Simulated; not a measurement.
# Polymorphs of Mg2ZnTeS2

These are results of an electronic-structure code, DFT PBE, scalar-relativistic, plane waves, PAW, not measurements. All cells share a 420 eV cutoff and Γ-centred k meshes spaced at most about 0.3 Å⁻¹ (about 0.25 or finer for metals, 2π included). No spin polarisation.

Formation energies are uncorrected and refer to the elements' standard structures at the same level.

All energies are static (0 K, no zero-point motion). The comparison covers the computed candidates alone. Spin–orbit coupling, which can matter for Te, is left out. Kohn–Sham gaps at this level usually fall short of measured ones. The missing spin–orbit coupling can work the other way here. The reference forms of S and Te are held partly by dispersion forces, which this level lacks.

Invented guesses were relaxed alike, and ends that match in structure were merged. ΔE counts from the first row. Coordination counts S or Te atoms around Mg and Zn (for each partner element, those within 1.25 times its shortest distance or 1.15 times the sum of covalent radii, where it is the nearest in units of that sum or under 1.3; a plus sign parts groups by distance over the sum of covalent radii).

| # | reached from | type and space group | atoms | Å³/atom | coordination | ΔE (meV/atom) | gap on mesh (eV) |
| --- | --- | --- | --- | --- | --- | --- | --- |
| 1 | a cell proposed by chemical analogy | Cmc2_1 (No. 36) | 12 | 25.2 | Mg 4, Zn 4 | 0 | 2.43 |
| 2 | a cell proposed by chemical analogy | Imm2 (No. 44) | 6 | 25.2 | Mg 4, Zn 4 | 2 | 1.85 |
| 3 | a cell proposed by chemical analogy | P3m1 (No. 156) | 6 | 25.3 | Mg 4, Zn 4 | 86 | 0.45 |
| 4 | a cell proposed by chemical analogy | I4/mmm (No. 139) | 6 | 20.5 | Mg 6, Zn 4+2 | 137 | 0.00 |

The first two are tied within the noise. The first: Space group Cmc2_1 (No. 36), orthorhombic, a = 12.320 Å, b = 7.218 Å, c = 6.805 Å. Mg has 3 S at 2.48 Å and 1 Te at 2.80 Å; Zn is surrounded by 2 S at 2.38 Å and 2 Te at 2.66–2.67 Å; Te has 2 Zn at 2.66–2.67 Å and 2 Mg at 2.80 Å; S has 1 Zn at 2.38 Å and 3 Mg at 2.48 Å. Its energy over the elements is −1.051 eV/atom. It lies below the elements, which doesn't yet make it stable against other compounds or structures. An observed structure of this formula, if there is one, may be missing.

```
CELL_PARAMETERS angstrom
6.16002 -3.60882 0.00000
6.16002 3.60882 0.00000
0.00000 0.00000 6.80532
ATOMIC_POSITIONS crystal
Mg 0.83345 0.52814 0.98168
Mg 0.47186 0.16655 0.98168
Mg 0.52814 0.83345 0.48168
Mg 0.16655 0.47186 0.48168
Zn 0.19311 0.80689 0.02275
Zn 0.80689 0.19311 0.52275
Te 0.83864 0.16136 0.13332
Te 0.16136 0.83864 0.63332
S 0.50158 0.83069 0.11779
S 0.16931 0.49842 0.11779
S 0.83069 0.50158 0.61779
S 0.49842 0.16931 0.61779
```

The second: Space group Imm2 (No. 44), orthorhombic, a = 4.175 Å, b = 12.320 Å, c = 5.888 Å. Around Mg lie 3 S at 2.48–2.49 Å and 1 Te at 2.81 Å; Zn is surrounded by 2 S at 2.38 Å and 2 Te at 2.64 Å; Te is surrounded by 2 Zn at 2.64 Å and 2 Mg at 2.81 Å; S has 1 Zn at 2.38 Å and 3 Mg at 2.48–2.49 Å. Counting S or Te atoms around Mg and Zn, the first and the second both have Mg 4, Zn 4. Cells relaxed within their symmetry can be saddle points.

```xyz
6
Lattice="-2.0875 6.1599 2.9439 2.0875 -6.1599 2.9439 2.0875 6.1599 -2.9439" Properties=species:S:1:pos:R:3 pbc="T T T"
Mg    0.0000    3.9302    0.1447
Mg    0.0000    8.3896    0.1447
Zn    0.0000    0.0000    5.6561
Te    2.0875    0.0000    1.3849
S     0.0000    2.0414    4.4307
S     2.0875    4.1186    1.4867
```
